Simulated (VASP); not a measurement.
# GaAs in VASP: work function with PBEsol

Aim: the work function of GaAs with PBEsol.

Program: VASP 6.6.1. These are calculated values, not measurements. Logs are shortened: lines on timing, memory, paths and dates and some standing lists are left out, and cuts for length are marked.

## (1) The slab as given

The cell holds a slab with vacuum, 12 atoms: a = 4.004 Å, b = 5.663 Å, c = 30.438 Å, α = 90.00°, β = 90.00°, γ = 90.00°.

The cell was built by a generator and needn't be a form met in nature.

## (2) Work function, PBEsol

The input, INCAR:

```
SYSTEM = GaAs
  PREC = Accurate
  ENCUT = 520
  EDIFF = 1E-6
  ISMEAR = 0
  SIGMA = 0.05
  LREAL = .FALSE.
  LASPH = .TRUE.
  NELM = 80
  ALGO = Fast
  ISIF = 2
  LWAVE = .FALSE.
  LCHARG = .TRUE.
  LDIPOL = .TRUE.
  IDIPOL = 3
  DIPOL = 0.5 0.5 0.500
  GGA = PS
  LVHAR = .TRUE.
  LVACPOTAV = .TRUE.
  KPAR = 4
```

The input, KPOINTS:

```
Automatic mesh
0
G
  8 6 1
  0 0 0
```

The input, POSCAR:

```
GaAs                                    
1.0
    4.0044022200      0.0000000000      0.0000000000
    0.0000000000      5.6630800000      0.0000000000
    0.0000000000      0.0000000000     30.4381388300
  Ga              As            
     6     6
Direct
     0.0000000000000000    0.0566862791517276    0.3504591235988484
     0.5000000000000000    0.4789577850244010    0.3978204607423417
     0.0000000000000000    0.9833179174613472    0.4684860205950108
     0.5000000000000000    0.4833179174613472    0.5315139794049893
     0.0000000000000000    0.9789577850244012    0.6021795392576584
     0.5000000000000000    0.5566862791517275    0.6495408764011517
     0.5000000000000000    0.2648995583791903    0.3269921320793722
     0.0000000000000000    0.7304710928883853    0.4021456046853408
     0.5000000000000000    0.2356673670949487    0.4655361778637780
     0.0000000000000000    0.7356673670949488    0.5344638221362218
     0.5000000000000000    0.2304710928883852    0.5978543953146593
     0.0000000000000000    0.7648995583791903    0.6730078679206276
```

Potentials or basis: VASP PAW PBE potentials, release 64 (Ga_d, As).

Run with:

```sh
> cat potpaw_PBE.64/Ga_d/POTCAR potpaw_PBE.64/As/POTCAR > POTCAR
> mpirun -np 4 vasp_std > vasp.out
```

OUTCAR:

```text
SYSTEM = GaAs
   PREC = Accurate
   ENCUT = 520
   EDIFF = 1E-6
   ISMEAR = 0
   LREAL = .FALSE.
   LASPH = .TRUE.
   NELM = 80
   ISIF = 2
   GGA = PS

 ion  position               nearest neighbor table
   1  0.000  0.057  0.350-   8 2.43   7 2.43   7 2.43
   2  0.500  0.479  0.398-   8 2.46   8 2.46   7 2.47   9 2.48
   3  0.000  0.983  0.468-  10 2.45   9 2.46   9 2.46   8 2.48
   4  0.500  0.483  0.532-   9 2.45  10 2.46  10 2.46  11 2.48
   5  0.000  0.979  0.602-  11 2.46  11 2.46  12 2.47  10 2.48
   6  0.500  0.557  0.650-  11 2.43  12 2.43  12 2.43
   7  0.500  0.265  0.327-   1 2.43   1 2.43   2 2.47
   8  0.000  0.730  0.402-   1 2.43   2 2.46   2 2.46   3 2.48
   9  0.500  0.236  0.466-   4 2.45   3 2.46   3 2.46   2 2.48
  10  0.000  0.736  0.534-   3 2.45   4 2.46   4 2.46   5 2.48
  11  0.500  0.230  0.598-   6 2.43   5 2.46   5 2.46   4 2.48
  12  0.000  0.765  0.673-   6 2.43   6 2.43   5 2.47

  LATTYP: Found a simple orthorhombic cell.
 ALAT       =     4.0044022200
 B/A-ratio  =     1.4142135802
 C/A-ratio  =     7.6011692027

  Lattice vectors:

 A1 = (   4.0044022200,   0.0000000000,   0.0000000000)
 A2 = (   0.0000000000,   5.6630800000,   0.0000000000)
 A3 = (   0.0000000000,   0.0000000000,  30.4381388300)

Analysis of symmetry for initial positions (statically):
=====================================================================
 Subroutine PRICEL returns:
 Original cell was already a primitive cell.

 Routine SETGRP: Setting up the symmetry group for a
 simple orthorhombic supercell.

 Subroutine GETGRP returns: Found  4 space group operations
 (whereof  2 operations were pure point group operations)
 out of a pool of  8 trial point group operations.

The static configuration has the point symmetry C_1h.
 The point group associated with its full space group is C_2v.

Analysis of symmetry for dynamics (positions and initial velocities):
=====================================================================
 Subroutine PRICEL returns:
 Original cell was already a primitive cell.

 Routine SETGRP: Setting up the symmetry group for a
 simple orthorhombic supercell.

 Subroutine GETGRP returns: Found  4 space group operations
 (whereof  2 operations were pure point group operations)
 out of a pool of  8 trial point group operations.

The dynamic configuration has the point symmetry C_1h.
 The point group associated with its full space group is C_2v.

 Subroutine INISYM returns: Found  4 space group operations
 (whereof  2 operations are pure point group operations),
 and found     1 'primitive' translations

----------------------------------------------------------------------------------------

                                     Primitive cell

  volume of cell :     690.2533

  direct lattice vectors                    reciprocal lattice vectors
     4.004402220  0.000000000  0.000000000     0.249725164  0.000000000  0.000000000
     0.000000000  5.663080000  0.000000000     0.000000000  0.176582354  0.000000000
     0.000000000  0.000000000 30.438138830     0.000000000  0.000000000  0.032853520

  length of vectors
     4.004402220  5.663080000 30.438138830     0.249725164  0.176582354  0.032853520

  position of ions in fractional coordinates (direct lattice)
     0.000000000  0.056686279  0.350459124
     0.500000000  0.478957785  0.397820461
     0.000000000  0.983317917  0.468486021
     0.500000000  0.483317917  0.531513979
     0.000000000  0.978957785  0.602179539
     0.500000000  0.556686279  0.649540876
     0.500000000  0.264899558  0.326992132
     0.000000000  0.730471093  0.402145605
     0.500000000  0.235667367  0.465536178
     0.000000000  0.735667367  0.534463822
     0.500000000  0.230471093  0.597854395
     0.000000000  0.764899558  0.673007868

  ion indices of the primitive-cell ions
   primitive index   ion index
                 1           1
                 2           2
                 3           3
                 4           4
                 5           5
                 6           6
                 7           7
                 8           8
                 9           9
                10          10
                11          11
                12          12

----------------------------------------------------------------------------------------

 KPOINTS: Automatic mesh

Automatic generation of k-mesh.
 Grid dimensions read from file:
 generate k-points for:    8    6    1

 Generating k-lattice:

  Cartesian coordinates                     Fractional coordinates (reciprocal lattice)
     0.031215645  0.000000000  0.000000000     0.125000000  0.000000000  0.000000000
     0.000000000  0.029430392  0.000000000     0.000000000  0.166666667  0.000000000
     0.000000000  0.000000000  0.032853520     0.000000000  0.000000000  1.000000000

  Length of vectors
     0.031215645  0.029430392  0.032853520

  Shift w.r.t. Gamma in fractional coordinates (k-lattice)
     0.000000000  0.000000000  0.000000000

 Subroutine IBZKPT returns following result:
 ===========================================

 Found     20 irreducible k-points:

 Following reciprocal coordinates:
            Coordinates               Weight
  0.000000  0.000000  0.000000      1.000000
  0.125000  0.000000  0.000000      2.000000
  0.250000  0.000000  0.000000      2.000000
  0.375000  0.000000  0.000000      2.000000
  0.500000  0.000000  0.000000      1.000000
  0.000000  0.166667  0.000000      2.000000
[... 12 lines left out ...]
  0.375000  0.500000  0.000000      2.000000
  0.500000  0.500000  0.000000      1.000000
   k-points           NKPTS =     20   k-points in BZ     NKDIM =     20   number of bands    NBANDS=     64
   number of dos      NEDOS =    301   number of ions     NIONS =     12
   total plane-waves  NPLWV = 302400
   dimension x,y,z NGX =    30 NGY =   42 NGZ =  240
   dimension x,y,z NGXF=    60 NGYF=   84 NGZF=  480
   ions per type =               6   6
   NGX,Y,Z   is equivalent  to a cutoff of  12.45, 12.33, 13.11 a.u.
   NGXF,Y,Z  is equivalent  to a cutoff of  24.91, 24.66, 26.22 a.u.
 SYSTEM =  GaAs
   PREC   = accura    normal or accurate (medium, high low for compatibility)
   ISTART =      0    job   : 0-new  1-cont  2-samecut
   ICHARG =      2    charge: 1-file 2-atom 10-const
   ISPIN  =      1    spin polarized calculation?
   LNONCOLLINEAR =      F non collinear calculations
   LSORBIT =      F    spin-orbit coupling
   LASPH  =      T    aspherical Exc in radial PAW
   ENCUT  =  520.0 eV  38.22 Ry    6.18 a.u.   7.45 10.53 56.59*2*pi/ulx,y,z
   NELM   =     80;   NELMIN=  2; NELMDL= -5     # of ELM steps
   EDIFF  = 0.1E-05   stopping-criterion for ELM
   LREAL  =      F    real-space projection
   EDIFFG = 0.1E-04   stopping-criterion for IOM
   NSW    =      0    number of steps for IOM
   IBRION =     -1    ionic relax: 0-MD 1-quasi-New 2-CG
   NFREE  =      0    steps in history (QN), initial steepest desc. (CG)
   ISIF   =      2    stress and relaxation
   ISYM   =      2    0-nonsym 1-usesym 2-fastsym
   POTIM  = 0.5000    time-step for ionic-motion
   TEBEG  =    0.0;   TEEND  =   0.0 temperature during run
   PSTRESS=    0.0 pullay stress
   NELECT =     108.0000    total number of electrons
   NUPDOWN=      -1.0000    fix difference up-down
   EMIN   =  10.00;   EMAX   =-10.00  energy-range for DOS
   EFERMI =   0.00;   METHOD = LEGACY
   ISMEAR =     0;   SIGMA  =   0.05  broadening in eV -4-tet -1-fermi 0-gaus
   EFERMI_NEDOS =   21; number of points for ismear=-14 and -15
   IALGO  =     68    algorithm
   IMIX   =      4    mixing-type and parameters
     AMIX     =   0.40;   BMIX     =  1.00
     AMIX_MAG =   1.60;   BMIX_MAG =  1.00
  volume/ion in A,a.u.               =      57.52       388.17
  Fermi-wavevector in a.u.,A,eV,Ry     =   0.882158  1.667038 10.588101  0.778203
  Thomas-Fermi vector in A             =   2.002752
   LORBIT       =      0    0 simple, 1 ext, 2 COOP (PROOUT), +10 PAW based schemes
   GGA     = PS    functional components
   LHFCALC =     F    Hartree Fock is set to
   AEXX    =    0.0000 exact exchange contribution
   IVDW    =     0    specifies the selected vdW correction
   LEPSILON=     F    determine dielectric tensor
   LRPA    =     F    only Hartree local field effects (RPA)
 non-spin polarized calculation
 RMM-DIIS sequential band-by-band and
 Gauss-broadening in eV      SIGMA  =   0.05
  energy-cutoff  :      520.00
  volume of cell :      690.25
 maximum number of plane-waves:     18667
 NGX is ok and might be reduce to    30
   NGX = 15   NGY = 21   NGZ =113

 dipolmoment           0.000000      0.000000      0.000000 electrons x Angstroem

 number of electron     108.0000032 magnetization

 dipolmoment           0.000000      0.000000     -0.000000 electrons x Angstroem

 Free energy of the ion-electron system (eV)
  ---------------------------------------------------
  ext. energy  EPLUGINS =         0.00000000
  ---------------------------------------------------
  free energy    TOTEN  =       -52.58653282 eV

  energy without entropy =      -52.58653282  energy(sigma->0) =      -52.58653282

 E-fermi :  -1.2490     XC(G=0):  -4.3221

 val. band max:       -1.4931699412   @ k =   0.0000   0.0000   0.0000
 cond. band min:      -0.6587859385   @ k =   0.5000   0.0000   0.0000
 fundamental gap:      0.8343840027
 Fermi energy:        -1.2489757434

 k-point     1 :       0.0000    0.0000    0.0000
  band No.  band energies     occupation
      1     -16.4362      2.00000
      2     -16.4360      2.00000
      3     -16.3526      2.00000
      4     -16.3509      2.00000
      5     -16.3141      2.00000
      6     -16.3090      2.00000
[... 1329 lines left out ...]
     63       2.7247      0.00000
     64       2.7731      0.00000

------------------------ aborting loop because EDIFF is reached ----------------------------------------

  FORCE on cell =-STRESS in cart. coord.  units (eV):
  Direction    XX          YY          ZZ          XY          YZ          ZX
  --------------------------------------------------------------------------------------
  -------------------------------------------------------------------------------------
  Total       -2.5085338     -1.2390389     -0.3536484      0.0000000      0.0000000      0.0000000
  in kB       -5.8226684     -2.8759878     -0.8208689      0.0000000      0.0000000      0.0000000
  external PRESSURE =      -3.1731750 kB  Pullay stress =       0.0000000 kB

 VOLUME and BASIS-vectors are now :
 -----------------------------------------------------------------------------
  energy-cutoff  :      520.00
  volume of cell :      690.25
      direct lattice vectors                 reciprocal lattice vectors
     4.004402220  0.000000000  0.000000000     0.249725164  0.000000000  0.000000000
     0.000000000  5.663080000  0.000000000     0.000000000  0.176582354  0.000000000
     0.000000000  0.000000000 30.438138830     0.000000000  0.000000000  0.032853520

 POSITION                                       TOTAL-FORCE (eV/Angst)
 -----------------------------------------------------------------------------------
      0.00000      0.32102     10.66732         0.000000     -0.005571      0.019465
      2.00220      2.71238     12.10891         0.000000      0.002730     -0.001752
      0.00000      5.56861     14.25984         0.000000      0.012550     -0.000930
      2.00220      2.73707     16.17830         0.000000      0.012550      0.000930
      0.00000      5.54392     18.32922         0.000000      0.002730      0.001752
      2.00220      3.15256     19.77082         0.000000     -0.005571     -0.019465
      2.00220      1.50015      9.95303         0.000000     -0.006162      0.016444
      0.00000      4.13672     12.24056         0.000000      0.007074     -0.002667
      2.00220      1.33460     14.17005         0.000000     -0.010621      0.009903
      0.00000      4.16614     16.26808         0.000000     -0.010621     -0.009903
      2.00220      1.30518     18.19758         0.000000      0.007074      0.002667
      0.00000      4.33169     20.48511         0.000000     -0.006162     -0.016444
 -----------------------------------------------------------------------------------
    total drift:                                0.000000      0.000931     -0.000015

  FREE ENERGIE OF THE ION-ELECTRON SYSTEM (eV)
  ---------------------------------------------------
  free  energy   TOTEN  =       -52.5865328177 eV

  energy  without entropy=      -52.5865328177  energy(sigma->0) =      -52.58653282

 vacuum level on the upper side and lower side of the slab         3.412         3.412
```

Run time: 5.4 min. Hardware: 4 MPI ranks of AMD EPYC 9R45 (Zen 5), shared host; peak memory 0.99 GiB.

Results:

| Property | Result |
| --- | --- |
| Free energy | -52.5865 eV |
| Largest force | 0.020 eV/Å |
| Band gap on the k mesh | 0.83 eV, indirect (least direct gap 0.99 eV) |
| Ionisation potential of the upper face | 4.91 eV |

Forces in eV/Å, atoms in the order of the input:
```
Ga   0.000 -0.006  0.019
Ga   0.000  0.003 -0.002
Ga   0.000  0.013 -0.001
Ga   0.000  0.013  0.001
Ga   0.000  0.003  0.002
Ga   0.000 -0.006 -0.019
As   0.000 -0.006  0.016
As   0.000  0.007 -0.003
As   0.000 -0.011  0.010
As   0.000 -0.011 -0.010
As   0.000  0.007  0.003
As   0.000 -0.006 -0.016
```

Caveat: the PAW data sets were made with another functional, which shifts forces and pressure a little.
